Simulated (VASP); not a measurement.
# Ni: energy at fixed spin moment, by functional and volume against the source cell

Ni, Im-3m (no. 229), 1 atom in the cell.

| Functional | Volume against the source cell | Cell | Moment at the minimum, by a parabola in the squared moment through the lowest point and its neighbours (muB per cell) | Energy there by the same parabola, against the smallest moment (meV/atom) | Moment left free (muB per cell) |
|---|---|---|---|---|---|
| PBE | 0.94 | volume scaled by 0.94 | 0.45 | -5.8 | 0.49 |
| PBE | 1 | as given | 0.50 | -11.8 | 0.53 |
| PBEsol | 1 | as given | 0.50 | -10.5 | 0.53 |
| PBEsol | 1.06 | volume scaled by 1.06 | 0.58 | -16.4 | 0.58 |

Limits: Meshes differ slightly between volumes.

## Input of the first row

INCAR.step1:
```
SYSTEM = Ni
ALGO = Normal ; EDIFF = 1E-7
ENCUT = 450 ; GGA = PE
ISIF = 2 ; ISMEAR = 1
ISPIN = 2 ; LASPH = .TRUE.
LCHARG = .FALSE. ; LMAXMIX = 4
LORBIT = 11 ; LREAL = .FALSE.
LWAVE = .FALSE. ; MAGMOM = 0
NELM = 200 ; NUPDOWN = 0.0
PREC = Accurate ; SIGMA = 0.1
```

INCAR.step2, as INCAR.step1 but for:
```
- MAGMOM = 0
- NUPDOWN = 0.0
+ MAGMOM = 0.1625
+ NUPDOWN = 0.16
```

INCAR.step3 to INCAR.step9 change the same tags again: MAGMOM = 0.325, 0.4875, 0.65, 0.8125, 0.975, 1.1375, 1.3; NUPDOWN = 0.32, 0.49, 0.65, 0.81, 0.98, 1.14, 1.3.

INCAR.step10, as INCAR.step9 but for:
```
- NUPDOWN = 1.3
```

KPOINTS:
```
k-points
0
Gamma
  21 21 21
```

POSCAR:
```
Ni
1.0
   -1.3554684528      1.3554684528      1.3554684528
    1.3554684528     -1.3554684528      1.3554684528
    1.3554684528      1.3554684528     -1.3554684528
Ni
1
Direct
    0.0000000000      0.0000000000      0.0000000000
```

Commands (each step's output is kept before the next begins):
```
cat potpaw_PBE.64/Ni/POTCAR > POTCAR
cp INCAR.step1 INCAR
mpirun -np 4 vasp_std > vasp.out
rm WAVECAR CHG
cp INCAR.step2 INCAR
mpirun -np 4 vasp_std > vasp.out
rm WAVECAR CHG
cp INCAR.step3 INCAR
mpirun -np 4 vasp_std > vasp.out
rm WAVECAR CHG
cp INCAR.step4 INCAR
mpirun -np 4 vasp_std > vasp.out
rm WAVECAR CHG
cp INCAR.step5 INCAR
mpirun -np 4 vasp_std > vasp.out
rm WAVECAR CHG
cp INCAR.step6 INCAR
mpirun -np 4 vasp_std > vasp.out
rm WAVECAR CHG
cp INCAR.step7 INCAR
mpirun -np 4 vasp_std > vasp.out
rm WAVECAR CHG
cp INCAR.step8 INCAR
mpirun -np 4 vasp_std > vasp.out
rm WAVECAR CHG
cp INCAR.step9 INCAR
mpirun -np 4 vasp_std > vasp.out
rm WAVECAR CHG
cp INCAR.step10 INCAR
mpirun -np 4 vasp_std > vasp.out
```

VASP 6.6.1 took 176 s on 4 cores (Intel Xeon Platinum 8259CL @ 2.50GHz (Skylake/Cascade Lake)), a shared host.
